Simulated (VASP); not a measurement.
# Bi₂Se₃: options of its dispersion term

Bi₂Se₃, R-3m (no. 166), 5 atoms in the cell. PBE with TS; PAW potentials Bi_d, Se (PBE set). VASP 6.6.1.

Wanted: energy within 2 meV/atom; pressure within 0.1 GPa.

POSCAR:
```
Bi2Se3
1.0
    2.0715000000      1.1959810826      9.5453333333
   -2.0715000000      1.1959810826      9.5453333333
    0.0000000000     -2.3919621653      9.5453333333
Bi Se
2 3
Direct
    0.5992000000      0.5992000000      0.5992000000
    0.4008000000      0.4008000000      0.4008000000
    0.7883000000      0.7883000000      0.7883000000
    0.2117000000      0.2117000000      0.2117000000
    0.0000000000      0.0000000000      0.0000000000
```

## Inputs of the Tkatchenko-Scheffler term

| Inputs of the Tkatchenko-Scheffler term | Energy less reference (meV/atom) | Pressure (GPa) | SCF iterations |
|---|---|---|---|
| default | 0.0 | 1.59 | 16 |
| VDW_RADIUS = 15 | 4.1 | 1.64 | 16 |
| VDW_RADIUS = 100 | -0.1 | 1.59 | 16 |
| VDW_SR = 0.9 | -36.3 | 1.09 | 16 |
| VDW_D = 15.0 | -6.3 | 1.43 | 16 |

Chosen: default.

## The input

INCAR:
```
  PREC = Accurate
  ENCUT = 520
  EDIFF = 1E-7
  ISMEAR = 0
  SIGMA = 0.02
  LREAL = F
  LASPH = T
  ALGO = Normal
  NELM = 100
  ISIF = 2
  LWAVE = F
  LCHARG = F
  IVDW = 2
```

KPOINTS:
```
k-points
0
Gamma
  6 6 6
```

Commands:
```
cat potpaw_PBE.64/Bi_d/POTCAR potpaw_PBE.64/Se/POTCAR > POTCAR
mpirun -np 1 vasp_std > vasp.out
```

Limits: the k mesh, the cutoff and the smearing weren't tested, and some of these options change the model, not its accuracy.

The chosen input took VASP 6.6.1 399 s on 1 core (Intel Xeon 6975P-C (Granite Rapids)), a shared host.
